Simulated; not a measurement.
All numbers below come from an electronic-structure code, DFT PBE, scalar-relativistic, plane waves, PAW. Settings: cutoff 420 eV, Γ-centred meshes spaced at most about 0.3 Å⁻¹, and about 0.25 Å⁻¹ or finer for metals (2π included), Gaussian smearing. Spin is collinear in cells that carry moments; the others ran without spin or lost their moments.

Temperature and zero-point effects are left out.

Compare these two cells of CoSiGe3, each relaxed at this level.

A. (parallel moments up to 0.8 μB)

Space group P4/mmm (No. 123). a = 3.369 Å, b = 3.369 Å, c = 7.682 Å, α = 90.00°, β = 90.00°, γ = 90.00°
```tsv
atom	site	symmetry	x	y	z
Si	1c	4/mmm	0.5000	0.5000	0.0000
Ge	2h	4mm	0.5000	0.5000	0.3317
Ge	1a	4/mmm	0.0000	0.0000	0.0000
Co	1b	4/mmm	0.0000	0.0000	0.5000
```

B. (no moments)

Space group P6/mmm (No. 191). a = 5.332 Å, b = 5.332 Å, c = 4.279 Å, α = 90.00°, β = 90.00°, γ = 120.00°
```csv
atom,site,symmetry,x,y,z
Co,1a,6/mmm,0.0000,0.0000,0.0000
Si,1b,6/mmm,0.0000,0.0000,0.5000
Ge,3f,mmm,0.5000,0.0000,0.0000
```

Task: Which form is favoured at zero pressure, and by what margin per atom?

Result: A is lower, by 105 meV/atom. A has space group P4/mmm (No. 123), 17.4 Å³/atom and no gap on its mesh; B has space group P6/mmm (No. 191), 21.1 Å³/atom and no gap. Counting Ge or Si atoms around Co (for each partner element, those within 1.25 times its shortest distance or 1.15 times the sum of covalent radii, where it is the nearest in units of that sum or under 1.3; a plus sign parts groups by distance over the sum of covalent radii), A has Co 8 and B has Co 2+6. A holds Ge–Ge pairs (shortest 2.59 Å); in B the shortest Ge–Ge distance is 2.67 Å, near bonding range too. Their magnetic states differ too, which can make part of the margin. The denser one is the lower, and pressure would at first widen the difference. Even the lower one lies +0.44 eV/atom against the reference forms of the elements (uncorrected), so neither is stable at this level. Both come from invented guesses. The lowest form computed isn't among them: it has the cubic perovskite type, space group Pm-3m (No. 221), 18.8 Å³/atom and lies 18 meV/atom below the best shown.

Another magnetic order may lie lower. Cells relaxed within their symmetry can be saddle points. Some structure types and database cells were kept out of the candidates from the start, so a known form may be missing.
